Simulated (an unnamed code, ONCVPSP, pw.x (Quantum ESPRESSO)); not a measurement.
W (Z = 74): does the ONCV potential hold in the solid?

| Quantity | Value |
| --- | --- |
| Element | W (Z = 74) |
| Generator | ONCVPSP 4.0.1.1 (patched build) |
| Type | optimised norm-conserving Vanderbilt (ONCV) |
| Functional | PBEsol |
| Relativity | scalar-relativistic |
| Frozen core | [Kr] 4d10 4f14 |
| Valence charge | 14 |
| Reference configuration | 5s2 5p6 5d4 6s1.5 6p0.5 |
| Partial waves | 5s+6s: rc 1.85 bohr, ncon 3, nbas 7, qcut 5.9 1/bohr, 2 projectors; 5p+6p: rc 1.80 bohr, ncon 4, nbas 9, qcut 7.4 1/bohr, 3 projectors, debl 1.4 Ha; 5d: rc 2.70 bohr, ncon 4, nbas 8, qcut 5.4 1/bohr, 1 projector |
| Local potential | polynomial inside 1.30 bohr (lpopt 5, dvloc0 3 Ha) |
| Core correction | none |

Crystal test: fcc W in pw.x 7.5, no spin, 14³ k-points, Fermi–Dirac smearing 0.01 Ry, cutoffs 50/200 Ry. The reference is all-electron LAPW (unnamed code) with the same functional, mesh and smearing; V0 and B0 come from Birch–Murnaghan fits to the pressures at five volumes. Errors are pseudo minus all-electron; Δ is the rms difference of the E(V) curves that follow from these fits, minima aligned, over ±6 % about the mean V0. Mesh and smearing are coarse, so the numbers serve the comparison and aren't converged zero-temperature values; the lattice is a test structure that the element need not adopt.

| V (Å³/atom) | P all-electron (GPa) | P pseudo (GPa) |
| --- | --- | --- |
| 15.195 | 17.15 | 14.78 |
| 15.595 | 8.12 | 6.05 |
| 15.995 | 0.14 | -1.67 |
| 16.395 | -6.90 | -8.50 |
| 16.795 | -13.11 | -14.52 |

All-electron: a0 = 4.000 Å (V0 = 16.00 Å³/atom), B0 = 298.8 GPa.

Pseudopotential: mean pressure error (GPa): -1.85; a0 (Å): 3.992; a0 error (%): -0.21; B0 error (%): -0.8; Δ (meV/atom): 6.5.

At the middle volume, how do free energy and pressure move when the wave cutoff is lowered (ecutrho kept at four times it)?

| cutoff (Ry) | shift of F (meV/atom) | shift of P (GPa) |
| --- | --- | --- |
| 22 | +396.4 | -16.14 |
| 30 | +156.5 | -2.81 |
| 40 | +27.8 | -1.68 |

Input at the middle volume:

```
&control
  calculation='scf', prefix='x', pseudo_dir='./', outdir='./tmp', tstress=.true., disk_io='none'
/
&system
  ibrav=0, nat=1, ntyp=1, ecutwfc=50, ecutrho=200, nbnd=15,
  occupations='smearing', smearing='fd', degauss=0.01
/
&electrons
  conv_thr=1e-09, mixing_beta=0.4, electron_maxstep=70
/
ATOMIC_SPECIES
W 1.0 W.UPF
CELL_PARAMETERS angstrom
  0.00000000 1.99979164 1.99979164
  1.99979164 0.00000000 1.99979164
  1.99979164 1.99979164 0.00000000
ATOMIC_POSITIONS crystal
W 0.0000 0.0000 0.0000
K_POINTS automatic
14 14 14 0 0 0
```

```bash
pw.x < W.scf.in > W.scf.out
```

Lines of the output:

```
Message from routine setup:
     using ibrav=0 with symmetry is DISCOURAGED, use correct ibrav instead
     lattice parameter (alat)  =       5.3444  a.u.
     unit-cell volume          =     107.9396 (a.u.)^3
     number of electrons       =        14.00
     number of Kohn-Sham states=           15
     kinetic-energy cutoff     =      50.0000  Ry
     charge density cutoff     =     200.0000  Ry
     scf convergence threshold =      1.0E-09
     Exchange-correlation= PBESOL
     number of k points=   104  Fermi-Dirac smearing, width (Ry)=  0.0100
     iteration #  1     ecut=    50.00 Ry     beta= 0.40
     total energy              =    -137.17255471 Ry
     estimated scf accuracy    <       0.05131837 Ry
     iteration #  2     ecut=    50.00 Ry     beta= 0.40
     total energy              =    -137.17222557 Ry
     estimated scf accuracy    <       0.00783623 Ry
     iteration #  3     ecut=    50.00 Ry     beta= 0.40
     total energy              =    -137.17320887 Ry
     estimated scf accuracy    <       0.00029322 Ry
     iteration #  4     ecut=    50.00 Ry     beta= 0.40
     total energy              =    -137.17322563 Ry
     estimated scf accuracy    <       0.00000231 Ry
     iteration #  5     ecut=    50.00 Ry     beta= 0.40
     total energy              =    -137.17322643 Ry
     estimated scf accuracy    <       0.00000023 Ry
     iteration #  6     ecut=    50.00 Ry     beta= 0.40
     total energy              =    -137.17322646 Ry
     estimated scf accuracy    <          1.1E-09 Ry
     iteration #  7     ecut=    50.00 Ry     beta= 0.40
     the Fermi energy is    21.6180 ev
!    total energy              =    -137.17322646 Ry
     estimated scf accuracy    <          1.1E-10 Ry
     smearing contrib. (-TS)   =      -0.00512254 Ry
     The total energy is F=E-TS. E is the sum of the following terms:
     one-electron contribution =     -19.69366812 Ry
     hartree contribution      =      16.55470619 Ry
     xc contribution           =     -15.13273353 Ry
     ewald contribution        =    -118.89640845 Ry
     convergence has been achieved in   7 iterations
          total   stress  (Ry/bohr**3)                   (kbar)     P=      -16.71
     Message from routine punch:
     Nothing written, as per user request (disk_io='none')
```

The run at the middle volume (104 k-points, 7 iterations) took about 17 s on one core of a shared host (Neoverse-N1, 64 threads, 124 GiB, load 54).
